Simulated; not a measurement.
# Dielectric response of LiH (110) films

Aim: the electronic and static ε of rocksalt LiH (110) from films of several thicknesses in a field.

Method: plane-wave DFT, PBE, built-in PAW (set soft_1); PAW set soft_1, in the first sound run; inputs show where later runs differ.

Most raw output is cut from this account.

**1. The starting structure**

The cell holds 10 atoms: 5 Li and 5 H. Cell: a = 2.885 Å, b = 4.080 Å, c = 23.770 Å, α = 90.0°, β = 90.0°, γ = 90.0°. It derives from LiH (rocksalt LiH). Vacuum lies along c.

**2. Relaxing the film, 10 atoms, units 5**

The structure is relaxed first, because levels and dipoles at a surface follow the positions of the outer atoms.

Input file input.yaml:

```yaml
crystal:
  lattice:
    - [2.88499567, 0.0, 0.0]
    - [0.0, 4.08, 0.0]
    - [0.0, 0.0, 23.7699913345]
  atoms:
    - { symbol: Li, position: [0.5, 0.5, 0.3786286614] }
    - { symbol: H, position: [0.5, 0.0, 0.3786286614] }
    - { symbol: Li, position: [0.0, 0.0, 0.4393143307] }
    - { symbol: H, position: [0.0, 0.5, 0.4393143307] }
    - { symbol: Li, position: [0.5, 0.5, 0.5] }
    - { symbol: H, position: [0.5, 0.0, 0.5] }
    - { symbol: Li, position: [0.0, 0.0, 0.5606856693] }
    - { symbol: H, position: [0.0, 0.5, 0.5606856693] }
    - { symbol: Li, position: [0.5, 0.5, 0.6213713386] }
    - { symbol: H, position: [0.5, 0.0, 0.6213713386] }
kpoints:
  mp_grid: { grid: [10, 6, 1] }
hamiltonian:
  xc: pbe
  pseudopotentials: { kind: paw, paw: { folder: soft_1 } }
scf:
  occupations: { method: fixed }
  convergence: { dr2_threshold: 1.0e-09 }
efield:
  axis: 3
  dipole_correction: true
  ramp_position: 0.97
  ramp_width: 0.06
relax:
  f_tol: 0.003
  max_steps: 100
output:
  write_potential: true
  write_density: true
  volumetric_format: npy
```

On the command line:

```console
dft run input.yaml --threads 4 --pin off --max-ram 8192MiB --backend cpu --events-out ev --progress --plain --runs-dir out
```

The job ended after 10 s (4 threads of Arm Neoverse V2, shared host; peak memory 0.47 GiB; 38 s of CPU time).

Step by step:

| step | energy less that of the first step (eV) | largest force component (eV/Å) |
| --- | --- | --- |
| 1 | 0.0000 | 0.5177 |
| 2 | -0.1120 | 0.2399 |
| 3 | -0.1298 | 0.1056 |
| 4 | -0.1342 | 0.0100 |
| 5 | -0.1343 | 0.0008 |

The run keeps the 4 symmetry operations that it works with, so distortions that break them were not tested.

The atoms that moved most (Å):

| atom | dx | dy | dz | length |
| --- | --- | --- | --- | --- |
| Li1 | 0.000 | 0.000 | 0.210 | 0.210 |
| Li9 | 0.000 | 0.000 | -0.210 | 0.210 |
| H2 | 0.000 | 0.000 | 0.101 | 0.101 |
| H10 | 0.000 | 0.000 | -0.101 | 0.101 |
| Li3 | 0.000 | 0.000 | -0.054 | 0.054 |
| Li7 | 0.000 | 0.000 | 0.054 | 0.054 |
| H4 | 0.000 | 0.000 | -0.005 | 0.005 |
| H8 | 0.000 | 0.000 | 0.005 | 0.005 |

This step gave:

```yaml
gap_on_the_k_mesh: 2.970 eV
dipole_along_the_normal: -1.49e-7 e·Å
ionisation_energy_upper_face: 4.194 eV
electron_affinity_upper_face: 1.224 eV
```

Running mean over 1.442 Å of the planar mean; the ramp of the sawtooth is left out. The electron's electrostatic potential energy less the highest filled level by z:

z (Å), electron's electrostatic potential energy less the highest filled level (eV) and a bar from the least value:
```
      3.0       4.19 ##############################
      3.5       4.19 ##############################
      4.0       4.19 ##############################
      4.5       4.19 ##############################
      5.0       4.19 ##############################
      5.5       4.19 ##############################
      6.0       4.19 ##############################
      6.5       4.17 ##############################
      7.0       4.12 ##############################
      7.5       3.95 #############################
      8.0       3.31 #########################
      8.5       1.39 ###############
      9.0      -0.31 ######
      9.5      -1.25 #
     10.0      -1.41 #
     10.5      -0.81 ####
     11.0      -0.53 #####
     11.5      -0.53 #####
     12.0      -0.57 #####
     12.5      -0.50 #####
     13.0      -0.63 #####
     13.5      -1.07 ##
     14.0      -1.51 
     14.5      -0.84 ####
     15.0       0.30 ##########
     15.5       2.41 #####################
     16.0       3.71 ###########################
     16.5       4.06 #############################
     17.0       4.15 ##############################
     17.5       4.18 ##############################
     18.0       4.19 ##############################
     18.5       4.19 ##############################
     19.0       4.19 ##############################
     19.5       4.19 ##############################
     20.0       4.19 ##############################
     20.5       4.19 ##############################
```

The relaxation took 5 steps and lowered the energy by 0.13 eV; the largest force on the free atoms ends at 8.1e-4 eV/Å.

The gap is 2.97 eV, with the valence edge 4.19 eV and the conduction edge 1.22 eV under the upper vacuum level.

**3. The relaxed film, single point, 10 atoms, units 5**

The film was relaxed beforehand; a single point on the relaxed positions gives its levels and potential.

input.yaml, the sections that differ from step 2:

```yaml
crystal:
  lattice:
    - [2.88499567, 0.0, 0.0]
    - [0.0, 4.08, 0.0]
    - [0.0, 0.0, 23.7699913345]
  atoms:
    - { symbol: Li, position: [0.5, 0.5, 0.387452728] }
    - { symbol: H, position: [0.5, 0.0, 0.3828722365] }
    - { symbol: Li, position: [0.0, 0.0, 0.4370396757] }
    - { symbol: H, position: [0.0, 0.5, 0.439094624] }
    - { symbol: Li, position: [0.5, 0.5, 0.5000000003] }
    - { symbol: H, position: [0.5, 0.0, 0.5000000043] }
    - { symbol: Li, position: [0.0, 0.0, 0.5629603153] }
    - { symbol: H, position: [0.0, 0.5, 0.5609053716] }
    - { symbol: Li, position: [0.5, 0.5, 0.6125472738] }
    - { symbol: H, position: [0.5, 0.0, 0.6171277705] }
output:
  eigenvalues: true
  write_potential: true
  write_density: true
  volumetric_format: npy
# kpoints, hamiltonian, scf, efield: as in step 2
# relax: removed
```

Run time: 3.8 s. Hardware: 4 threads; peak memory 0.51 GiB; 14 s of CPU time.

Numbers from this step:

* dipole along the normal: 2.67e-6 e·Å

Running mean over 1.442 Å of the planar mean; the ramp of the sawtooth is left out. Table of electron's electrostatic potential energy less the highest filled level by z:

| z (Å) | electron's electrostatic potential energy less the highest filled level (eV) |
| --- | --- |
| 3.0 | 4.19 |
| 3.5 | 4.19 |
| 4.0 | 4.19 |
| 4.5 | 4.19 |
| 5.0 | 4.19 |
| 5.5 | 4.19 |
| 6.0 | 4.19 |
| 6.5 | 4.17 |
| 7.0 | 4.12 |
| 7.5 | 3.94 |
| 8.0 | 3.31 |
| 8.5 | 1.39 |
| 9.0 | -0.308 |
| 9.5 | -1.25 |
| 10.0 | -1.41 |
| 10.5 | -0.815 |
| 11.0 | -0.529 |
| 11.5 | -0.526 |
| 12.0 | -0.566 |
| 12.5 | -0.498 |
| 13.0 | -0.627 |
| 13.5 | -1.07 |
| 14.0 | -1.51 |
| 14.5 | -0.842 |
| 15.0 | 0.304 |
| 15.5 | 2.41 |
| 16.0 | 3.71 |
| 16.5 | 4.06 |
| 17.0 | 4.15 |
| 17.5 | 4.18 |
| 18.0 | 4.19 |
| 18.5 | 4.19 |
| 19.0 | 4.19 |
| 19.5 | 4.19 |
| 20.0 | 4.19 |
| 20.5 | 4.19 |

The gap is 2.97 eV, with the valence edge 4.19 eV and the conduction edge 1.22 eV under the upper vacuum level.

**4. Atoms held, 10 atoms, units 5, field 0.05 V/Å**

A sawtooth potential applies the field, turning back in the middle of the vacuum. With the dipole correction the typed value is the field outside the slab. The induced dipole is small, so the SCF threshold is tight.

Edit input.yaml of step 3 so:

```diff
@@ -23,3 +23,3 @@
   occupations: { method: fixed }
-  convergence: { dr2_threshold: 1.0e-09 }
+  convergence: { dr2_threshold: 1.0e-10 }
 efield:
@@ -29,4 +29,4 @@
   ramp_width: 0.06
+  amplitude: 0.05
 output:
-  eigenvalues: true
   write_potential: true
```

Elapsed: 4.2 s, on 4 threads; peak memory 0.49 GiB.

This step gave:

```
gap on the k-mesh       : 2.969 eV
dipole along the normal : 0.01991 e·Å
```

The dipole is 0.0199 e·Å, and the gap on the mesh 2.969 eV.

**5. Atoms held, 10 atoms, units 5, field -0.05 V/Å**

Edit input.yaml of step 4 so:

```diff
@@ -29,3 +29,3 @@
   ramp_width: 0.06
-  amplitude: 0.05
+  amplitude: -0.05
 output:
```

Elapsed: 4 s, on 4 threads; peak memory 0.48 GiB; 15 s of CPU time.

The dipole is -0.0199 e·Å, and the gap on the mesh 2.969 eV.

**6. Response with the atoms held, 10 atoms, units 5**

This step: plane-wave DFT, PBE, built-in PAW (set soft_1); response to a field along the normal, atoms held; PAW set soft_1.

The two fields give this film's response with the atoms held: the electronic part.

Numbers from this step:

```
equivalent conductor thickness p/(ε₀AE) : 6.123 Å
distance between the outer atoms        : 5.568 Å
thickness                               : 7.213 Å
```

Local field over the applied field, running mean. From the potentials at -0.05 and 0.05 V/Å; running mean over 1.442 Å, taken twice. The local field over applied field by z:

| z (Å) | local field over applied field |
| --- | --- |
| 4.5 | 0.999 |
| 5.0 | 0.997 |
| 5.5 | 0.993 |
| 6.0 | 0.981 |
| 6.5 | 0.954 |
| 7.0 | 0.896 |
| 7.5 | 0.787 |
| 8.0 | 0.621 |
| 8.5 | 0.433 |
| 9.0 | 0.283 |
| 9.5 | 0.212 |
| 10.0 | 0.211 |
| 10.5 | 0.233 |
| 11.0 | 0.244 |
| 11.5 | 0.239 |
| 12.0 | 0.236 |
| 12.5 | 0.242 |
| 13.0 | 0.241 |
| 13.5 | 0.223 |
| 14.0 | 0.206 |
| 14.5 | 0.234 |
| 15.0 | 0.343 |
| 15.5 | 0.519 |
| 16.0 | 0.703 |
| 16.5 | 0.845 |
| 17.0 | 0.928 |
| 17.5 | 0.970 |
| 18.0 | 0.988 |
| 18.5 | 0.995 |
| 19.0 | 0.998 |
| 19.5 | 0.999 |

The induced electron density oscillates, so the rows of the table below give means over windows of 0.5 Å about each position, cut where the curve ends. Its maxima inside the range that stand out by 2 % of the span (Å: e/Å³ per V/Å): 8.47: 0.00311, 10.25: -1.2e-4, 11.59: 9.1e-4, 13.22: 6.7e-4, 14.11: 8.3e-4. Its minima: 9.66: -8.3e-4, 10.55: -6.8e-4, 12.18: -9.1e-4, 13.52: 1.2e-4, 15.30: -0.00311.

Electrons, planar mean, per unit field. The induced electron density by z; means over each step:

| z (Å) | induced electron density (e/Å³ per V/Å) |
| --- | --- |
| 4.5 | 5.6e-6 |
| 5.0 | 1.6e-5 |
| 5.5 | 4.5e-5 |
| 6.0 | 1.2e-4 |
| 6.5 | 2.9e-4 |
| 7.0 | 6.8e-4 |
| 7.5 | 0.00143 |
| 8.0 | 0.00249 |
| 8.5 | 0.00298 |
| 9.0 | 0.00149 |
| 9.5 | -6.0e-4 |
| 10.0 | -3.6e-4 |
| 10.5 | -4.8e-4 |
| 11.0 | 2.2e-5 |
| 11.5 | 7.7e-4 |
| 12.0 | -3.6e-4 |
| 12.5 | -5.7e-4 |
| 13.0 | 4.1e-4 |
| 13.5 | 2.9e-4 |
| 14.0 | 6.4e-4 |
| 14.5 | -1.2e-4 |
| 15.0 | -0.00247 |
| 15.5 | -0.00292 |
| 16.0 | -0.00198 |
| 16.5 | -0.00103 |
| 17.0 | -4.7e-4 |
| 17.5 | -1.9e-4 |
| 18.0 | -7.6e-5 |
| 18.5 | -2.8e-5 |
| 19.0 | -1.0e-5 |
| 19.5 | -4.0e-6 |

By hand: between -0.05 and 0.05 V/Å the dipole changes by 0.03983 e·Å, a slope of 0.3983 e·Å²/V. A perfect conductor of thickness t has p = ε₀AEt, so t = 180.95 × 0.3983 / 11.771 = 6.12 Å (e/ε₀ = 180.95 V·Å, A in Å²).

The induced dipole is that of a conductor 6.12 Å thick.

**7. Field on, atoms free, 10 atoms, field 0.05 V/Å**

This step: plane-wave DFT, PBE, built-in PAW (set soft_1); PAW set soft_1.

Now the atoms may follow the field. A weak field makes forces of meV/Å to tens of meV/Å, so the force tolerance is set well below the usual one.

Edit input.yaml of step 5 so:

```diff
@@ -29,3 +29,6 @@
   ramp_width: 0.06
-  amplitude: -0.05
+  amplitude: 0.05
+relax:
+  f_tol: 0.0006
+  max_steps: 70
 output:
```

Run time: 9.7 s. Hardware: 4 threads; peak memory 0.45 GiB.

No atom moved by 0.005 Å in the relaxation.

This step gave:

- gap on the k-mesh: 2.970 eV
- dipole along the normal: 0.02503 e·Å

The relaxation took 5 steps and lowered the energy by 1.3e-4 eV; the largest force on the free atoms ends at 8.9e-5 eV/Å.

The dipole is 0.0250 e·Å, and the gap on the mesh 2.970 eV.

**8. Relaxing in the field, 10 atoms, field -0.05 V/Å**

The opposite sign, again from the field-free geometry; the difference of the two cancels what relaxes without a field.

Edit input.yaml of step 7 so:

```diff
@@ -29,3 +29,3 @@
   ramp_width: 0.06
-  amplitude: 0.05
+  amplitude: -0.05
 relax:
```

Wall time 11 s (4 threads); peak memory 0.44 GiB.

No atom moved by 0.005 Å in the relaxation.

The relaxation took 5 steps and lowered the energy by 1.3e-4 eV; the largest force on the free atoms ends at 8.7e-5 eV/Å.

The dipole is -0.0250 e·Å, and the gap on the mesh 2.970 eV.

**9. Response with the atoms relaxed, 10 atoms, units 5**

This step: plane-wave DFT, PBE, built-in PAW (set soft_1); response to a field along the normal, atoms relaxed; PAW set soft_1.

The two relaxed runs give the static response.

This step gave:

```
equivalent conductor thickness p/(ε₀AE) : 7.697 Å
distance between the outer atoms        : 5.569 Å
```

Local field over the applied field, running mean. From the potentials at -0.05 and 0.05 V/Å; running mean over 1.442 Å, taken twice. The local field over applied field by z:

z (Å), local field over applied field and a bar from the least value:
```
     4.16      1.000 ##############################
     4.61      0.999 ##############################
     5.05      0.997 ##############################
     5.35      0.995 ##############################
     5.79      0.989 ##############################
     6.24      0.974 #############################
     6.69      0.940 ############################
     7.13      0.872 ###########################
     7.43      0.791 ########################
     7.87      0.611 ###################
     8.32      0.334 ############
     8.77      0.061 ####
     9.21     -0.099 
     9.66     -0.085 
     9.95      0.038 ####
    10.40      0.150 #######
    10.85      0.192 ########
    11.29      0.065 #####
    11.74     -0.026 ##
    12.03     -0.025 ##
    12.48      0.065 #####
    12.92      0.193 ########
    13.37      0.151 #######
    13.82      0.038 ####
    14.11     -0.085 
    14.56     -0.101 
    15.00      0.059 ####
    15.45      0.334 ############
    15.90      0.612 ###################
    16.34      0.792 ########################
    16.64      0.872 ###########################
    17.08      0.940 ############################
    17.53      0.974 #############################
    17.98      0.989 ##############################
    18.42      0.995 ##############################
    18.72      0.997 ##############################
    19.16      0.999 ##############################
    19.61      1.000 ##############################
```

The induced dipole is that of a conductor 7.70 Å thick.

**10. Relaxation, 16 atoms, units 8**

This step: plane-wave DFT, PBE, built-in PAW (set soft_1); PAW set soft_1.

System of this step: LiH (110), 8 units. The cell holds 16 atoms: 8 Li and 8 H. Its edges and angles: a = 2.885 Å, b = 4.080 Å, c = 28.097 Å, α = 90.0°, β = 90.0°, γ = 90.0°. It derives from LiH (rocksalt LiH). Vacuum lies along c.

The next thickness, treated alike, so that differences show the interior and the faces cancel.

Input file input.yaml:

```yaml
crystal:
  lattice:
    - [2.88499567, 0.0, 0.0]
    - [0.0, 4.08, 0.0]
    - [0.0, 0.0, 28.0974848353]
  atoms:
    - { symbol: Li, position: [0.5, 0.5, 0.320313368] }
    - { symbol: H, position: [0.5, 0.0, 0.320313368] }
    - { symbol: Li, position: [0.0, 0.0, 0.3716524057] }
    - { symbol: H, position: [0.0, 0.5, 0.3716524057] }
    - { symbol: Li, position: [0.5, 0.5, 0.4229914434] }
    - { symbol: H, position: [0.5, 0.0, 0.4229914434] }
    - { symbol: Li, position: [0.0, 0.0, 0.4743304811] }
    - { symbol: H, position: [0.0, 0.5, 0.4743304811] }
    - { symbol: Li, position: [0.5, 0.5, 0.5256695189] }
    - { symbol: H, position: [0.5, 0.0, 0.5256695189] }
    - { symbol: Li, position: [0.0, 0.0, 0.5770085566] }
    - { symbol: H, position: [0.0, 0.5, 0.5770085566] }
    - { symbol: Li, position: [0.5, 0.5, 0.6283475943] }
    - { symbol: H, position: [0.5, 0.0, 0.6283475943] }
    - { symbol: Li, position: [0.0, 0.0, 0.679686632] }
    - { symbol: H, position: [0.0, 0.5, 0.679686632] }
kpoints:
  mp_grid: { grid: [10, 6, 1] }
hamiltonian:
  xc: pbe
  pseudopotentials: { kind: paw, paw: { folder: soft_1 } }
scf:
  occupations: { method: fixed }
  convergence: { dr2_threshold: 1.0e-09 }
efield:
  axis: 3
  dipole_correction: true
  ramp_position: 0.97
  ramp_width: 0.06
relax:
  f_tol: 0.003
  max_steps: 100
output:
  write_potential: true
  write_density: true
  volumetric_format: npy
```

The job ended after 18 s (4 threads; peak memory 0.63 GiB).

Step by step:

| step | energy less that of the first step (eV) | largest force component (eV/Å) |
| --- | --- | --- |
| 1 | 0.0000 | 0.5209 |
| 2 | -0.1210 | 0.2422 |
| 3 | -0.1513 | 0.1078 |
| 4 | -0.1572 | 0.0138 |
| 5 | -0.1572 | 0.0016 |

The run keeps the 4 symmetry operations that it works with, so distortions that break them were not tested.

The atoms that moved most (Å):

| atom | dx | dy | dz | length |
| --- | --- | --- | --- | --- |
| Li1 | 0.000 | 0.000 | 0.262 | 0.262 |
| Li15 | 0.000 | 0.000 | -0.262 | 0.262 |
| H16 | 0.000 | 0.000 | -0.146 | 0.146 |
| H2 | 0.000 | 0.000 | 0.146 | 0.146 |
| Li5 | 0.000 | 0.000 | 0.084 | 0.084 |
| Li11 | 0.000 | 0.000 | -0.084 | 0.084 |
| H12 | 0.000 | 0.000 | -0.053 | 0.053 |
| H6 | 0.000 | 0.000 | 0.053 | 0.053 |

The relaxation took 5 steps and lowered the energy by 0.16 eV; the largest force on the free atoms ends at 0.0016 eV/Å.

The gap is 3.07 eV, with the valence edge 4.50 eV and the conduction edge 1.43 eV under the upper vacuum level.

**11. Single point on the relaxed film, 16 atoms, units 8**

input.yaml, the sections that differ from step 10:

```yaml
crystal:
  lattice:
    - [2.88499567, 0.0, 0.0]
    - [0.0, 4.08, 0.0]
    - [0.0, 0.0, 28.0974848353]
  atoms:
    - { symbol: Li, position: [0.5, 0.5, 0.3296292677] }
    - { symbol: H, position: [0.5, 0.0, 0.3254994024] }
    - { symbol: Li, position: [0.0, 0.0, 0.3705398327] }
    - { symbol: H, position: [0.0, 0.5, 0.3727739135] }
    - { symbol: Li, position: [0.5, 0.5, 0.4259893567] }
    - { symbol: H, position: [0.5, 0.0, 0.424867828] }
    - { symbol: Li, position: [0.0, 0.0, 0.4738972274] }
    - { symbol: H, position: [0.0, 0.5, 0.4745626722] }
    - { symbol: Li, position: [0.5, 0.5, 0.5261027737] }
    - { symbol: H, position: [0.5, 0.0, 0.5254373282] }
    - { symbol: Li, position: [0.0, 0.0, 0.5740106444] }
    - { symbol: H, position: [0.0, 0.5, 0.5751321708] }
    - { symbol: Li, position: [0.5, 0.5, 0.6294601694] }
    - { symbol: H, position: [0.5, 0.0, 0.6272260831] }
    - { symbol: Li, position: [0.0, 0.0, 0.6703707328] }
    - { symbol: H, position: [0.0, 0.5, 0.6745005972] }
output:
  eigenvalues: true
  write_potential: true
  write_density: true
  volumetric_format: npy
  elf: true
# kpoints, hamiltonian, scf, efield: as in step 10
# relax: removed
```

It took 7.7 s on 4 threads; peak memory 0.7 GiB; 29 s of CPU time.

The gap is 3.07 eV, with the valence edge 4.50 eV and the conduction edge 1.43 eV under the upper vacuum level.

**12. Single point, 16 atoms, units 8, field 0.05 V/Å**

Edit input.yaml of step 11 so:

```diff
@@ -29,3 +29,3 @@
   occupations: { method: fixed }
-  convergence: { dr2_threshold: 1.0e-09 }
+  convergence: { dr2_threshold: 1.0e-10 }
 efield:
@@ -35,4 +35,4 @@
   ramp_width: 0.06
+  amplitude: 0.05
 output:
-  eigenvalues: true
   write_potential: true
@@ -40,2 +40 @@
   volumetric_format: npy
-  elf: true
```

Elapsed: 8.6 s, on 4 threads; peak memory 0.69 GiB.

The dipole is 0.0304 e·Å, and the gap on the mesh 3.067 eV.

**13. Single point, 16 atoms, units 8, field -0.05 V/Å**

Edit input.yaml of step 12 so:

```diff
@@ -35,3 +35,3 @@
   ramp_width: 0.06
-  amplitude: 0.05
+  amplitude: -0.05
 output:
```

Run time: 8.1 s. Hardware: 4 threads; peak memory 0.69 GiB; 31 s of CPU time.

The dipole is -0.0304 e·Å, and the gap on the mesh 3.067 eV.

(Part 1 of 3 ends here.)

[Logs are printed without paths, hosts, clocks, repeated set-up lines and the standing remarks that a program may print on its own settings, such as how far it seeks lower states.]

[Hosts, paths, dates, database ids (printed as entryN), source tags and the programs' standing remarks are cut or masked in the printed files.]

[Maps of the electrostatic potential energy from the program leave out the sawtooth potential of an applied field or a dipole correction, so their vacuum need not be flat; planar profiles and work functions include it.]
